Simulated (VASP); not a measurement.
**VASP 6.6.1 run: BeSe**

INCAR

```
ALGO = Normal
SIGMA = 0.01
IBRION = -1
LCHARG = .FALSE.
NBANDS = 11
LASPH = .TRUE.
NELM = 57
ISMEAR = 0
NSW = 0
LREAL = .FALSE.
ISIF = 2
LWAVE = .FALSE.
EDIFF = 1E-7
PREC = Accurate
ENCUT = 520
METAGGA = TPSS
```

KPOINTS

```
KPOINTS created by Atomic Simulation Environment
0
Gamma
8 8 8
0 0 0
```

POSCAR

```
Be Se
 1.0000000000000000
    -0.0000000000000000    2.5810353744964103    2.5810353744964103
     2.5810353744964103    0.0000000000000000    2.5810353744964103
     2.5810353744964103    2.5810353744964103    0.0000000000000000
 Be  Se
   1   1
Cartesian
  0.0000000000000000  0.0000000000000000 -0.0000000000000000
  1.2905176872482054  1.2905176872482054  1.2905176872482054
```

The recommended PBE PAW datasets give the neutral cell 8 valence electrons.

Command

```
mpirun -np 1 vasp_std
```

OSZICAR

```
N       E                     dE             d eps       ncg     rms          rms(c)
DAV:   1     0.107768244862E+02    0.10777E+02   -0.36550E+03   638   0.624E+02
DAV:   2    -0.172374345612E+02   -0.28014E+02   -0.26699E+02   868   0.112E+02
DAV:   3    -0.184066200394E+02   -0.11692E+01   -0.11670E+01   837   0.231E+01
DAV:   4    -0.184109544305E+02   -0.43344E-02   -0.43340E-02   752   0.162E+00
DAV:   5    -0.184109665676E+02   -0.12137E-04   -0.12137E-04   788   0.927E-02    0.331E+00
DAV:   6    -0.181964915381E+02    0.21448E+00   -0.23690E+00   658   0.113E+01    0.232E+00
DAV:   7    -0.181682127155E+02    0.28279E-01   -0.59534E-02   788   0.174E+00    0.162E+00
DAV:   8    -0.181472766431E+02    0.20936E-01   -0.12989E-01   682   0.174E+00    0.930E-01
DAV:   9    -0.181554223021E+02   -0.81457E-02   -0.18321E-02   809   0.805E-01    0.586E-01
DAV:  10    -0.181517376710E+02    0.36846E-02   -0.13009E-02   706   0.462E-01    0.637E-02
DAV:  11    -0.181520237589E+02   -0.28609E-03   -0.84094E-04   808   0.177E-01    0.799E-02
DAV:  12    -0.181520892107E+02   -0.65452E-04   -0.25736E-04   701   0.116E-01    0.161E-02
DAV:  13    -0.181520882787E+02    0.93199E-06   -0.31132E-05   704   0.275E-02    0.817E-03
DAV:  14    -0.181520902991E+02   -0.20204E-05   -0.35086E-06   755   0.127E-02    0.392E-03
DAV:  15    -0.181520906254E+02   -0.32627E-06   -0.22433E-07   752   0.356E-03    0.545E-03
DAV:  16    -0.181520905002E+02    0.12519E-06   -0.52350E-08   614   0.139E-03    0.148E-04
DAV:  17    -0.181520904740E+02    0.26162E-07   -0.31924E-09   373   0.468E-04
   1 F= -.18152090E+02 E0= -.18152090E+02  d E =-.180131E-11
```

From OUTCAR

```
k-points           NKPTS =     29   k-points in BZ     NKDIM =     29   number of bands    NBANDS=     11

   NELECT =       8.0000    total number of electrons

   dimension x,y,z NGX =    28 NGY =   28 NGZ =   28
   dimension x,y,z NGXF=    56 NGYF=   56 NGZF=   56

  energy-cutoff  :      520.00
  volume of cell :       34.39
      direct lattice vectors                 reciprocal lattice vectors
     0.000000000  2.581035374  2.581035374    -0.193720708  0.193720708  0.193720708
     2.581035374  0.000000000  2.581035374     0.193720708 -0.193720708  0.193720708
     2.581035374  2.581035374  0.000000000     0.193720708  0.193720708 -0.193720708

 k-points in reciprocal lattice and weights: KPOINTS created by Atomic Simulation Env
   0.00000000  0.00000000  0.00000000       0.002
   0.12500000  0.00000000  0.00000000       0.016
   0.25000000  0.00000000  0.00000000       0.016
   0.37500000  0.00000000  0.00000000       0.016
   0.50000000  0.00000000  0.00000000       0.008
   0.12500000  0.12500000  0.00000000       0.012
   0.25000000  0.12500000  0.00000000       0.047
   0.37500000  0.12500000  0.00000000       0.047
   ...

 E-fermi :   3.2195

 k-point     1 :       0.0000    0.0000    0.0000
  band No.  band energies     occupation
      1     -10.7593      2.00000
      2       3.1786      2.00000
      3       3.1786      2.00000
      4       3.1786      2.00000
      5       7.7588      0.00000
      6       8.5278      0.00000
      7       8.5278      0.00000
      8       8.5278      0.00000
      9      15.3320      0.00000
     10      16.0368      0.00000
     11      16.0368      0.00000

 k-point     2 :       0.1250    0.0000    0.0000
  band No.  band energies     occupation
      1     -10.6040      2.00000
      2       1.8846      2.00000
      3       2.9759      2.00000
      4       2.9759      2.00000
      5       8.0098      0.00000
      6       8.8716      0.00000
      7       8.8716      0.00000
      8       9.5786      0.00000
      9      15.0513      0.00000
     10      15.0513      0.00000
     11      15.5190      0.00000

 k-point     3 :       0.2500    0.0000    0.0000
  band No.  band energies     occupation
      1     -10.1818      2.00000
      2      -0.2097      2.00000
      3       2.5724      2.00000
      4       2.5724      2.00000
      5       7.9195      0.00000
      6       9.4049      0.00000
      7       9.4049      0.00000
      8      11.7238      0.00000
      9      14.7239      0.00000
     10      14.7239      0.00000
     11      15.3636      0.00000

 k-point     4 :       0.3750    0.0000    0.0000
  band No.  band energies     occupation
      1      -9.6618      2.00000
      2      -1.8742      2.00000
      3       2.2470      2.00000
      4       2.2470      2.00000
      5       7.8010      0.00000
      6       9.4968      0.00000
      7       9.4968      0.00000
      8      13.0604      0.00000
      9      15.7592      0.00000
     10      16.0205      0.00000
     11      16.0205      0.00000

 k-point     5 :       0.5000    0.0000    0.0000
  band No.  band energies     occupation
      1      -9.4012      2.00000
      2      -2.5313      2.00000
      3       2.1279      2.00000
      4       2.1279      2.00000
      5       7.7539      0.00000
      6       9.4382      0.00000
      7       9.4382      0.00000
      8      13.2483      0.00000
      9      16.8844      0.00000
     10      17.8321      0.00000
     11      17.8321      0.00000

 ...

  Total        0.2094996      0.2094996      0.2094996      0.0000000      0.0000000      0.0000000
  in kB        9.7607199      9.7607199      9.7607199      0.0000000      0.0000000      0.0000000
  external PRESSURE =       9.7607199 kB  Pullay stress =       0.0000000 kB

 POSITION                                       TOTAL-FORCE (eV/Angst)
 -----------------------------------------------------------------------------------
      0.00000      0.00000      0.00000         0.000000      0.000000      0.000000
      1.29052      1.29052      1.29052        -0.000000     -0.000000     -0.000000
 -----------------------------------------------------------------------------------
    total drift:                                0.000000      0.000000      0.000000

  FREE ENERGIE OF THE ION-ELECTRON SYSTEM (eV)
  ---------------------------------------------------
  free  energy   TOTEN  =       -18.1520904740 eV

  energy  without entropy=      -18.1520904740  energy(sigma->0) =      -18.15209047
```

It converged. Results: gap between bands v and c on the k mesh 2.75 eV; least direct gap on the k mesh 4.58 eV; pressure 1.0 GPa. Band v is the last that the valence electrons fill when counted band by band, and c is the next.

On sound settings r²SCAN gives a gap of 3.12 eV on its mesh and a pressure of 0.3 GPa for the intended cell.

The run took about 48 s on one core of a shared host (Intel Xeon Platinum 8488C) and held 0.16 GiB at most.
